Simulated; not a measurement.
Polymorphs of VMo₃Se₈

Computed with DFT PBE, scalar-relativistic, plane waves, PAW. All cells share a 420 eV cutoff and Γ-centred k meshes spaced at most about 0.3 Å⁻¹ (about 0.25 or finer for metals, 2π included). Spin is collinear in cells that carry moments; the others ran without spin or lost their moments.

The zero of energy is the elements' standard structures at the same level; no fitted shifts are applied.

These are static total energies at zero pressure. Only the structures computed here compete, so a lower one can exist. For metals, differences of a few meV/atom aren't resolved. No dispersion correction is applied, so the spacing and binding between layers, chains or molecules are poorly described (P-6m2 at 23.8 Å³/atom, P-6m2 at 24.6 Å³/atom, P-6m2 at 25.6 Å³/atom, P-3m1 at 23.5 Å³/atom, P-3m1 at 22.6 Å³/atom), and this can change margins and order among such cells. Kohn–Sham gaps at this level usually fall short of measured ones. In P-3m1 at 23.5 Å³/atom, P-3m1 at 22.6 Å³/atom an odd number of electrons in the primitive cell allows no gap without spin; a larger cell or a magnetic state could open one. No Hubbard U is applied to the 3d shell of V. The reference form of Se is held partly by dispersion forces, which this level lacks. Another magnetic order may lie lower.

Invented guesses were relaxed alike, and ends that match in structure, energy and magnetic state were merged. ΔE counts from the first row. Coordination counts Se atoms around Mo and V (those within 1.25 times the shortest such distance or 1.15 times the sum of covalent radii, 1.27 where that leaves under three). The ends were matched against large subsets of the Crystallography Open Database and the Materials Project, so a missing match doesn't prove that a structure is unreported.

```
#                              reached from  type and space group  atoms  Å³/atom  coordination  ΔE (meV/atom)  gap on mesh (eV)           moments  in databases
1  V and Mo ordered on 2H molybdenite sites       P-6m2 (No. 187)     12     23.8     V 6, Mo 6              0              0.11  parallel, 0.9 μB      no match
2           V/Mo ordered on a cell of MoSe2       P-6m2 (No. 187)     12     24.6     V 6, Mo 6              0              0.16  parallel, 0.9 μB      no match
3           V/Mo ordered on a cell of MoSe2       P-6m2 (No. 187)     12     25.6     V 6, Mo 6              1              0.17  parallel, 0.9 μB      no match
4  V and Mo ordered on cadmium iodide sites       P-3m1 (No. 164)     12     23.5     V 6, Mo 6            173              0.00              none      no match
5  V and Mo ordered on cadmium iodide sites       P-3m1 (No. 164)     12     22.6     V 6, Mo 6            182              0.00              none      no match
```

The first two are tied within the noise. The first: Space group P-6m2 (No. 187), hexagonal, a = 3.325 Å, c = 29.822 Å. V has 6 Se at 2.50 Å; Mo on a site of symmetry 3m has 6 Se at 2.54 Å; around Mo on a site of symmetry -6m2 lie 6 Se at 2.54 Å; Se on its first site has 3 Mo at 2.54 Å; Se on its second site is surrounded by 3 Mo at 2.54 Å; 2 more sites not described. Its energy over the elements is −0.691 eV/atom. A negative formation energy is needed for stability but isn't enough: competing phases decide. An observed structure of this formula, if there is one, may be missing.

```cif
data_structure
_symmetry_space_group_name_H-M 'P-6m2'
_symmetry_Int_Tables_number 187
_cell_length_a 3.3251
_cell_length_b 3.3251
_cell_length_c 29.8224
_cell_angle_alpha 90.000
_cell_angle_beta 90.000
_cell_angle_gamma 120.000
_cell_volume 285.55
loop_
_atom_site_label
_atom_site_type_symbol
_atom_site_symmetry_multiplicity
_atom_site_Wyckoff_symbol
_atom_site_fract_x
_atom_site_fract_y
_atom_site_fract_z
_atom_site_occupancy
V1 V 1 a 0.00000 0.00000 0.00000 1
Mo1 Mo 2 h 0.33333 0.66667 0.24699 1
Mo2 Mo 1 b 0.00000 0.00000 0.50000 1
Se1 Se 2 g 0.00000 0.00000 0.30291 1
Se2 Se 2 g 0.00000 0.00000 0.80892 1
Se3 Se 2 h 0.33333 0.66667 0.05372 1
Se4 Se 2 h 0.33333 0.66667 0.55591 1
```

The second: Space group P-6m2 (No. 187), hexagonal, a = 3.325 Å, c = 30.783 Å. Around V lie 6 Se at 2.50 Å; around Mo on a site of symmetry 3m lie 6 Se at 2.54 Å; around Mo on a site of symmetry -6m2 lie 6 Se at 2.54 Å; Se on its first site has 3 Mo at 2.54 Å; 3 more sites not described. Counting Se atoms around Mo and V, the first and the second both have V 6, Mo 6. Shaken at random and relaxed again, row 5 came back. Cells without such a test can be saddle points.

Space group P-6m2 (No. 187). a = 3.325 Å, b = 3.325 Å, c = 30.783 Å, α = 90.00°, β = 90.00°, γ = 120.00°
```json
{"atom": "V", "site": "1a", "symmetry": "-6m2", "x": "0.0000", "y": "0.0000", "z": "0.0000"}
{"atom": "Mo", "site": "2g", "symmetry": "3m.", "x": "0.0000", "y": "0.0000", "z": "0.7538"}
{"atom": "Mo", "site": "1b", "symmetry": "-6m2", "x": "0.0000", "y": "0.0000", "z": "0.5000"}
{"atom": "Se", "site": "2h", "symmetry": "3m.", "x": "0.3333", "y": "0.6667", "z": "0.8080"}
{"atom": "Se", "site": "2h", "symmetry": "3m.", "x": "0.3333", "y": "0.6667", "z": "0.3003"}
{"atom": "Se", "site": "2i", "symmetry": "3m.", "x": "0.6667", "y": "0.3333", "z": "0.9479"}
{"atom": "Se", "site": "2i", "symmetry": "3m.", "x": "0.6667", "y": "0.3333", "z": "0.4458"}
```
